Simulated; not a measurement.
CsBr in the zincblende structure, relaxed with r2SCAN in a PAW code. It is cubic, F-43m (No. 216); a = 8.184 Å in the conventional setting, 68.51 Å³ an atom. Cs is surrounded by 4 Br at 3.54 Å; Br is surrounded by 4 Cs at 3.54 Å.

The axes x, y and z are those of this cell:
```
CELL_PARAMETERS angstrom
0.00000 4.09177 4.09177
4.09177 0.00000 4.09177
4.09177 4.09177 0.00000
ATOMIC_POSITIONS crystal
Cs 0.00000 0.00000 0.00000
Br 0.25000 0.25000 0.25000
```

Unstrained: The PBE gap is indirect, 3.970 eV (W to Γ), below the direct gap of 4.155 eV at Γ. r2SCAN gives an indirect gap of 4.556 eV, from W to Γ; the least direct gap is 4.739 eV at Γ. The HSE06 gap is indirect, 5.030 eV (W to Γ), below the direct gap of 5.222 eV at Γ. Meshes: PBE 6×6×6, r2SCAN 6×6×6, HSE06 4×4×4. Strains are changes of length per length. After each strain the atoms were relaxed again with r2SCAN within the symmetry that the strain leaves, so tilts or polar shifts that break it weren't tested; points keep the names that they have in the unstrained zone. All values are calculated for a non-magnetic cell, which may be hypothetical.

Q: Estimate what epitaxial +3.13 % in the plane normal to [111], free normal strain -5.64 % does to the gap.

A: PBE: the gap goes from 3.970 to 3.943 eV (-0.027 eV). r2SCAN: the gap goes from 4.556 to 4.533 eV (-0.023 eV). HSE06: the gap goes from 5.030 to 5.003 eV (-0.027 eV). The r2SCAN energy rises by 2.7 meV an atom.

Q: Apply uniaxial -3.04 % along z, other directions held. How far does the gap move, against the unstrained cell?

A: HSE06: the gap goes from 5.030 to 5.061 eV (+0.031 eV).

Q: Apply uniaxial -2.6 % along [111], other directions held. How far does the gap move, against the unstrained cell?

A: PBE: the gap goes from 3.970 to 3.999 eV (+0.029 eV). r2SCAN: the gap goes from 4.556 to 4.575 eV (+0.019 eV). HSE06: the gap goes from 5.030 to 5.061 eV (+0.031 eV). The r2SCAN energy rises by 0.8 meV an atom.

The runs are scalar-relativistic, without spin-orbit coupling.

The meshes of the hybrids are coarse, so their gaps aren't converged to the digits shown.

Wall-clock times with 2 atoms in the input: PBE single point (3 runs), 1.6 to 5.8 s each; r2SCAN single point (3 runs), 4 to 17 s each; HSE06 single point (4 runs), 31 s to 5.5 min each. They ran on 2 to 4 threads (processor not recorded). Launch command of the longest: `dft run input.yaml --threads 2 --pin off --max-ram 2211MiB --backend cpu --events-out ev --progress --plain --runs-dir out`. Each time covers all that its run computed. The program was a development build.
